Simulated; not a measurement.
## MgZn3O4 (P-4m2) at 3 levels of theory

One geometry, relaxed with PBE; plane waves with PAW potentials, scalar-relativistic. No spin polarisation. Gaps are the least over mesh and band path; pressure is positive in compression.

```
Mg Zn O
1.0
     3.27372    0.00000    0.00000
     0.00000    3.27372    0.00000
     0.00000    0.00000    9.16625
Mg Zn O
1 3 4
Direct
  0.50000 0.50000 0.00000
  0.00000 0.00000 0.75113
  0.00000 0.00000 0.24887
  0.50000 0.50000 0.50000
  0.50000 0.00000 0.87742
  0.00000 0.50000 0.12258
  0.50000 0.00000 0.37457
  0.00000 0.50000 0.62543
```

```csv
level,cutoff (eV),k mesh,gap (eV),pressure (GPa)
PBE,420,8×8×4,1.18,0.0
```

What comes out on the same cell with r2SCAN, PBEsol?

| level | cutoff (eV) | k mesh | gap (eV) | pressure (GPa) |
| --- | --- | --- | --- | --- |
| r2SCAN | 500 | 8×8×4 | 1.63 | -5.3 |
| PBEsol | 420 | 8×8×4 | 1.08 | -5.2 |

The structure comes from a generated guess; another structure or a mixture of phases may lie lower.

Timing: 4 of the runs behind this (inputs of 8 atoms) took 67 s to 2.5 min of wall time each, on one thread of Intel Xeon 6975P-C (Granite Rapids). For example: PBE cell relaxation, 67 s; r2SCAN single point, 2.5 min. Each time covers all that its run computed. The hosts were shared, and the program was a development build.
